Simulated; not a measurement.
# TiTe2: a single-point run

Wanted: a converged single-point run for TiTe2, and a check of what comes out. The structure is shown as the input types it. The cell is built on a prototype (fluorite) and needn't be the phase found in nature.

Method: density functional or hybrid calculation with the settings of its input, plane waves (as first typed).

9 further runs of the same task are left out: 2 for a known fault of the program, 7 that didn't finish.

## Step 1: The system as given

It takes space group Fm-3m (No. 225, cubic). The conventional cell has a = 6.880 Å, b = 6.880 Å, c = 6.880 Å, α = 90.00°, β = 90.00°, γ = 90.00°. Ti (site symmetry m-3m) is surrounded by 8 Te at 2.98 Å. Around Te (site symmetry -43m) lie 4 Ti at 2.98 Å.

As a file:

```xyz
3
Lattice="0.0000 3.4401 3.4401 3.4401 0.0000 3.4401 3.4401 3.4401 0.0000" Properties=species:S:1:pos:R:3 pbc="T T T"
Ti    0.0000    0.0000    0.0000
Te    1.7201    1.7201    1.7201
Te    5.1602    5.1602    5.1602
```

## Step 2: Running it

input.yaml reads:

```yaml
crystal:
  lattice:
    - [0.0, 3.4401227243, 3.4401227243]
    - [3.4401227243, 0.0, 3.4401227243]
    - [3.4401227243, 3.4401227243, 0.0]
  atoms:
    - { symbol: Ti, position: [0.0, 0.0, 0.0] }
    - { symbol: Te, position: [0.25, 0.25, 0.25] }
    - { symbol: Te, position: [0.75, 0.75, 0.75] }
kpoints:
  mp_grid: { grid: [4, 4, 4] }
hamiltonian:
  xc: r2scan
scf:
  occupations: { method: fermi_dirac, width: 0.02 }
  n_extra_bands: 4
  n_bands: 12
output:
  forces: true
  stress: true
  eigenvalues: true
```

Launch:

```bash
> dft run input.yaml --threads 4 --pin off --max-ram 3686MiB --backend cpu --events-out ev --progress --plain --runs-dir out
```

The program printed:

```text
Error: YAML parse error: error: line 17 column 3: unknown field `n_bands`, expected one of max_iter, algorithm, n_extra_bands, self_checks, convergence, lower_state_search, omitted_lower_state_checks, lower_solution_reach, mixing, occupations, eigensolver, initial_density, exx
  --> <input>:17:3
   |
15 |   occupations: { method: fermi_dirac, width: 0.02 }
16 |   n_extra_bands: 4
17 |   n_bands: 12
   |   ^ unknown field `n_bands`, expected one of max_iter, algorithm, n_extra_bands, self_checks, convergence, lower_state_search, omitted_lower_state_checks, lower_solution_reach, mixing, occupations, eigensolver, initial_density, exx
18 | output:
19 |   forces: true
   |
```

Wall time 0.01 s (4 threads, shared host); peak memory 0.05 GiB.

## Step 3: Diagnosis

The program refused the input before any cycle. Its message: «line 17 column 3: unknown field `n_bands`, expected one of max_iter, algorithm, n_extra_bands, self_checks, convergence, ...»

The suspect setting: scf.n_bands is 12. The input holds a keyword that this program doesn't have at that place; such names come from other codes or other sections.

Fix: delete scf.n_bands.

## Step 4: The mended run

Changes to input.yaml since step 2:

```diff
@@ -16,3 +16,2 @@
   n_extra_bands: 4
-  n_bands: 12
 output:
```

Launch:

```bash
> dft run input.yaml --threads 4 --pin off --max-ram 3686MiB --backend cpu --events-out ev --progress --plain --runs-dir out
```

The main lines of its log:

```text
[...]
Basis set: ecut = 500 eV, 2085 PW (Γ), exchange–correlation on 144×144×144 points (64 copies of the dense FFT grid, shifted against one another)
[...]
k-points: 8 of 64
[...]
SCF iter   1: F=—  HF=-16495.172913 eV  |F-HF|=—  |Δ(HF+E_count)|=         —  Δρ=2.14e-2  dr2=6.93e-1  dr2_τ=2.56e-2  ethr=1.77e-3  ⟨swp⟩=6.0  Hψ=915  notcnv=0
preconditioner: auto → LDOS  [insulator: Δε(μ)=0.128 eV  Ē_g=6.578 eV  σ=0.020 eV  W_gap=0.60  n_scr=14 (ndim 8)  ℏωp=16.5 eV  f_vac=0.044  D(μ)=4.55/eV (n_scr^D=58)  ε∞_Penn≈7.3  β→1.0]
SCF iter   2: F=—  HF=-16495.157278 eV  |F-HF|=—  |Δ(HF+E_count)|=   1.56e-2  Δρ=1.26e-2  dr2=1.29e-1  dr2_τ=1.92e-2  ethr=1.58e-3  ⟨swp⟩=2.8  Hψ=331  notcnv=0
[...]
SCF iter   7: F=—  HF=-16495.165765 eV  |F-HF|=—  |Δ(HF+E_count)|=   1.50e-6  Δρ=2.37e-5  dr2=4.25e-7  dr2_τ=1.35e-8  ethr=3.17e-8  ⟨swp⟩=2.9  Hψ=369  notcnv=0
SCF iter   8: F=-16495.165765 eV  HF=-16495.165765 eV  |F-HF|=9.93e-10  |Δ(HF+E_count)|=   9.44e-9  Δρ=2.30e-6  dr2=5.07e-9  dr2_τ=2.27e-10  ethr=2.27e-10  ⟨swp⟩=5.5  Hψ=815  notcnv=0
[...]
SCF converged after 8 iterations
Free energy (F): -16495.165765 eV
[...]
E sigma→0 (E₀):  -16495.162508 eV
[...]
Fermi energy:    10.814133 eV
[...]
  P = ⅓ Tr σ = 0.4375 GPa (4.375 kbar)
[...]
```

Run time: 1.1 s. Hardware: 4 threads of an Arm CPU, shared host; peak memory 0.56 GiB.

## Step 5: Summary of results

| quantity | value |
| --- | --- |
| first try | refused |
| cause | a key that the program doesn't have there |
| second try | converged, 8 SCF cycles |
| energy (zero set by the potentials) | -16495.1658 eV |
| pressure | 0.44 GPa |
| gap on the mesh | none (metal on this mesh) |
| largest force | 0.000 eV/Å |

With the input mended the run converges in 8 SCF cycles. The reference leaves spin out although Ti can carry a moment, so its state need not be the lowest.
